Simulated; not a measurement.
Below is a relaxed structure of Sn4AsSe. The cell was found from a structure generator's guess, not taken from experiment.

The calculation used DFT PBE, scalar-relativistic, plane waves, PAW. Cutoff 420 eV, Γ-centred mesh, Gaussian smearing, no spin polarisation.

```yaml
crystal:
  lattice:
    - [4.25100, 0.00000, 0.00000]
    - [0.00000, 4.25100, 0.00000]
    - [0.00000, 0.00000, 9.00426]
  atoms:
    - { symbol: Sn, position: [0.50000, 0.50000, 0.34193] }
    - { symbol: Sn, position: [0.00000, 0.00000, 0.66597] }
    - { symbol: Sn, position: [0.50000, 0.50000, 0.98262] }
    - { symbol: Sn, position: [0.00000, 0.00000, 0.00971] }
    - { symbol: As, position: [0.50000, 0.50000, 0.65189] }
    - { symbol: Se, position: [0.00000, 0.00000, 0.34788] }
```

The zero of energy is the elements' standard structures at the same level; no fitted shifts are applied. The references include grey tin.

(1) Find its symmetry and describe it.

(2) How far does it lie from the elements in energy?

(3) Is it a metal?

(4) From what recipe could a structure generator have reached it?

Results:

(1) P4mm (No. 99). Conventional cell: a = 4.251 Å, c = 9.004 Å. Around Sn on its first site lie 1 As at 2.79 Å, 4 Se at 3.01 Å and 1 Sn at 3.24 Å; around Sn on its second site lie 1 Se at 2.86 Å, 4 As at 3.01 Å and 1 Sn at 3.10 Å; As has 1 Sn at 2.79 Å and 5 Sn at 2.98–3.01 Å; Se is surrounded by 6 Sn at 2.86–3.05 Å; 2 more sites not described.

(2) −0.09 eV/atom. It lies below the elements, which doesn't yet make it stable against other compounds or structures.

(3) Yes, bands cross the Fermi level on the 8×8×4 mesh.

(4) One such recipe: species swapped into a database cell of Ta4SeS (P4mm, No. 99). Other recipes can lead to the same cell.

The last run used an 8×8×4 mesh (in the run's order of axes) for its 6-atom cell and Gaussian smearing of 0.10 eV. An odd number of electrons in the primitive cell allows no gap without spin; a larger cell or a magnetic state could open one. The cell is a metal run without spin; a magnetic state may lie lower. The reference forms of As and Se are held partly by dispersion forces, which this level lacks. A later test with randomly moved atoms led to a structure 9 meV/atom lower, so this end is a saddle point or a shallow minimum.

Time and hardware: of two of the runs behind this (PBE cell relaxation; inputs of 6 atoms), the shorter took 2.2 min of wall time and the longer 3.5 min, on one thread of Arm Neoverse V2. Launch command: `dft run input.yaml --threads 1 --pin off --max-ram 2560MiB --backend cpu --events-out ev --progress --plain --runs-dir out`. The hosts were shared with other jobs. The program was a development build.
